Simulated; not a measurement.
# SbBi: the cell at several levels of theory

An exercise on one series of results from a longer session: the logs are not shown, and one member is left open.

Code: an electronic-structure code. PAW datasets, plane waves, zero pressure. Values at 0 K without nuclear motion; spin polarisation is off, and the phase may be a hypothetical one.

**The system as given**

The sheet's in-plane cell has a = 4.154 Å, b = 4.154 Å (γ = 120.0°), and its outermost atoms lie 1.58 Å apart along the normal. Near Sb stand 3 Bi at 2.87 Å; near Bi stand 3 Sb at 2.87 Å.

The structure in full:

```
CELL_PARAMETERS angstrom
4.15384 0.00000 0.00000
-2.07692 3.59733 0.00000
0.00000 0.00000 17.00000
ATOMIC_POSITIONS crystal
Sb 0.33333 0.66667 0.50000
Bi 0.66667 0.33333 0.59268
```
Two periodic directions, a and b.

Set-up of the first run:

Input file input.yaml:

```yaml
crystal:
  lattice:
    - [4.1538431735, 0.0, 0.0]
    - [-2.0769215868, 3.5973337116, 0.0]
    - [0.0, 0.0, 17.0]
  atoms:
    - { symbol: Sb, position: [0.3333333333, 0.6666666667, 0.5] }
    - { symbol: Bi, position: [0.6666666667, 0.3333333333, 0.5926820992] }
  periodic: [true, true, false]
kpoints:
  mp_grid: { grid: [6, 6, 1] }
hamiltonian:
  xc: pbe
scf:
  occupations: { method: fermi_dirac, width: 0.02 }
relax:
  f_tol: 0.005
  cell: {}
```

Among the steps run: Relaxation with PBE; Relaxation with r2SCAN; PBEsol: cell and atoms; Relaxation with LDA; Relaxation with HSE06.

One of the session's tables, all rows but one given; the rest of the session is left out.

It belongs to the step «The cells side by side». 

```
 level  a (Å)  area (Å²/atom)
   PBE  4.249           7.816
r2SCAN      ?               ?
PBEsol  4.164           7.509
   LDA  4.123           7.362
 HSE06  4.199           7.634
```

Estimate the missing values for r2SCAN.

The run gave: a (Å): 4.214; area (Å²/atom): 7.689. In the column «a (Å)» it lies between HSE06 (4.199) and PBE (4.249).

In words: The first relaxation changed the area by +4.6 % from the start. LDA gives the smallest cell and PBE the largest; they differ by 6.2 % in area, a mean of 3.0 % in length.

Caveats from the session: Warnings in the runs' records: band table not solved further, slab cell height set.

Wall time of the runs with 2 atoms in the input: PBEsol relaxation, 5.7 s; LDA relaxation, 18 s; r2SCAN relaxation, 35 s; PBE relaxation, 45 s; HSE06 relaxation, 3.1 min. They ran on one NVIDIA H100 GPU, with 2 threads of AMD EPYC 7R13 (Zen 3). This isn't a like-for-like benchmark. The hosts were shared, and the program was a development build.
